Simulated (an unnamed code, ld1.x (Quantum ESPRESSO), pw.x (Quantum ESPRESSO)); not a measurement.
boron (B): does the RRKJ potential hold in the solid?

ld1.x (Quantum ESPRESSO) 7.5 input, shortened:

```
&input
   title='B', zed=5., rel=1, dft='PW', iswitch=3,
   config='[He] 2s1.5 2p1.5 3d-2'
 /
 &inputp
   pseudotype=2, tm=.false., lloc=-1, rcloc=3.90,
   nlcc=.false.
 /
3
2S  1  0   1.50   0.00  1.60  1.60  0.0
2P  2  1   1.50   0.00  4.05  4.05  0.0
3D  3  2  -2.00   0.30  3.30  3.30  0.0
 &test
   configts(1)='2s1.5 2p1.5'
 /
```

Crystal test: sc B in pw.x 7.5, no spin, 17³ k-points, Fermi–Dirac smearing 0.01 Ry, cutoffs 45/180 Ry. The reference is all-electron LAPW (unnamed code) with the same functional, mesh and smearing; V0 and B0 come from Birch–Murnaghan fits to the pressures at five volumes. Errors are pseudo minus all-electron; Δ is the rms difference of the E(V) curves that follow from these fits, minima aligned, over ±6 % about the mean V0. Mesh and smearing are coarse, so the numbers serve the comparison and aren't converged zero-temperature values; the lattice is a test structure that the element need not adopt.

All-electron: a0 = 1.865 Å (V0 = 6.49 Å³/atom), B0 = 249.7 GPa.

**Question.** How far does the potential miss the all-electron equation of state?

**Answer.** mean pressure error (GPa): -68.14. The pressure does not cross zero within the volumes sampled, so no fit is given. The largest radius (4.05 bohr) exceeds half the bond length (1.77 bohr), so the spheres overlap, which is one possible source of error among others. This is a poor potential for the solid. Atomic configuration tests: 1 of 9 tests not solved or not reliable.

| V (Å³/atom) | P all-electron (GPa) | P pseudo (GPa) |
| --- | --- | --- |
| 6.193 | 12.68 | -57.48 |
| 6.356 | 5.37 | -64.28 |
| 6.519 | -1.14 | -69.72 |
| 6.682 | -6.94 | -74.02 |
| 6.845 | -12.11 | -77.35 |

**Question.** At the middle volume, how do free energy and pressure move when the wave cutoff is lowered (ecutrho kept at four times it)?

**Answer.**

```csv
cutoff (Ry),shift of F (meV/atom),shift of P (GPa)
20,+268.7,-13.38
27,+70.8,-6.11
36,+7.0,-1.13
```

The run at the middle volume (165 k-points, 5 iterations) took about 1.6 s on one core of a shared host (Neoverse-V1, 32 threads, 247 GiB, load 18).
